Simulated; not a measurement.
A simulated pattern of a form of Hf3O. Kinematic powder pattern with Cu Kα radiation (1.5418 Å), neutral-atom form factors and the Lorentz–polarisation factor, no thermal motion; peaks from 8° to 90° over 1 % of the strongest.

| 2θ (°) | d (Å) | I (%) |
| --- | --- | --- |
| 31.98 | 2.798 | 21 |
| 34.95 | 2.567 | 24 |
| 36.57 | 2.457 | 100 |
| 48.10 | 1.892 | 17 |
| 57.00 | 1.616 | 20 |
| 63.75 | 1.460 | 20 |
| 66.87 | 1.399 | 2.6 |
| 68.64 | 1.367 | 20 |
| 69.65 | 1.350 | 15 |
| 73.83 | 1.284 | 3.0 |
| 77.73 | 1.228 | 4.1 |
| 82.73 | 1.167 | 3.0 |

The cell is a computed one, relaxed with DFT PBE, scalar-relativistic, plane waves, PAW, from a structure search; it needn't be the ground state.

Problem. Which cell and structure give it?

Solution. Space group R-3c (No. 167), trigonal, a = 5.597 Å, c = 15.401 Å. Hf has 2 O at 2.26 Å and 12 Hf at 3.17–3.27 Å; O has 6 Hf at 2.26 Å.

```cif
data_structure
_symmetry_space_group_name_H-M 'R-3c:H'
_symmetry_Int_Tables_number 167
_cell_length_a 5.5968
_cell_length_b 5.5968
_cell_length_c 15.4014
_cell_angle_alpha 90.000
_cell_angle_beta 90.000
_cell_angle_gamma 120.000
_cell_volume 417.79
loop_
_atom_site_label
_atom_site_type_symbol
_atom_site_symmetry_multiplicity
_atom_site_Wyckoff_symbol
_atom_site_fract_x
_atom_site_fract_y
_atom_site_fract_z
_atom_site_occupancy
Hf1 Hf 18 e 0.33702 0.00000 0.25000 1
O1 O 6 b 0.66667 0.33333 0.33333 1
```

This is the computed cell; others can give like lines, and the light atoms scatter too little for the pattern to fix their sites.

Run time: one of the runs behind this, the PBE cell relaxation (8 atoms in its input), needed 3.1 min (wall time) on one thread of Arm Neoverse V2, with a peak memory of 0.65 GiB. The command was `dft run input.yaml --threads 1 --pin off --max-ram 2560MiB --backend cpu --events-out ev --progress --plain --runs-dir out`. The host was shared with other jobs. The program was a development build.
